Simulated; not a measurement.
# Calculated ¹¹⁹Sn Mössbauer parameters for K2SnH2Cl4O

Cell: a refined structure from the COD, its atoms then relaxed with PBE in this cell.

Space group Pnma (No. 62); a = 11.9233, b = 9.0768, c = 8.1737 Å.

```csv
site,Wyckoff,site symmetry,x,y,z
K,8d,1,0.8179,0.4824,0.3726
Sn,4c,.m.,0.0104,0.7500,0.9867
H13,4c,.m.,0.0468,0.2500,0.4247
H17,4c,.m.,0.9610,0.2500,0.5682
Cl21,4c,.m.,0.8048,0.7500,0.1069
Cl25,8d,1,0.0581,0.5494,0.2069
Cl33,4c,.m.,0.7372,0.2500,0.1022
O,4c,.m.,0.9659,0.2500,0.4488
```

One atom of each set is listed.

The numbers come from a DFT calculation (r2SCAN, plane waves and PAW, scalar-relativistic, 500 eV cutoff, Γ-centred 2×3×3 k-points, Fermi–Dirac smearing 0.02 eV).

Isomer shifts (against SnO₂) follow from the electron density at the nucleus, δ = α(ρ − ρ₀), with α = 0.093 mm s⁻¹ a₀³ and ρ₀ = 183072.84 a₀⁻³ from a line fitted to 8 measured compounds at this level of theory (rms miss 0.14 mm/s). ΔE_Q = ½eQV_zz(1 + η²/3)^½ with Q = -0.132 b for the 23.9 keV state.

(1) Where do the absorption lines lie?

## Answers

(1) Sn (4 atoms a cell): δ = 3.90, |ΔE_Q| = 0.88 mm/s, a doublet at 3.46 and 4.34 mm/s.

The largest force is 0.5 eV/Å, so the atoms aren't at the calculated equilibrium and relaxing them would move these values. Without spin–orbit coupling (the program notes it for Sn) the gradients can shift by some per cent, and by up to a factor of two, as the program warns. With these PAW files V_zz is typically within 2 to 3 % of all-electron values, but misses above 10 % occur on Sn. Shifts outside the range of the fitted compounds (-0.5 to 3.2 mm/s for Sn) are extrapolations.

Cost: the run behind this (40 atoms in its input) took 6 min (wall time) on one thread of Arm Neoverse V1. Launch command: `dft run input.yaml --threads 1 --pin off --max-ram 3072MiB --backend cpu --events-out ev --progress --plain --runs-dir out`. The host was shared, and the program was a development build.
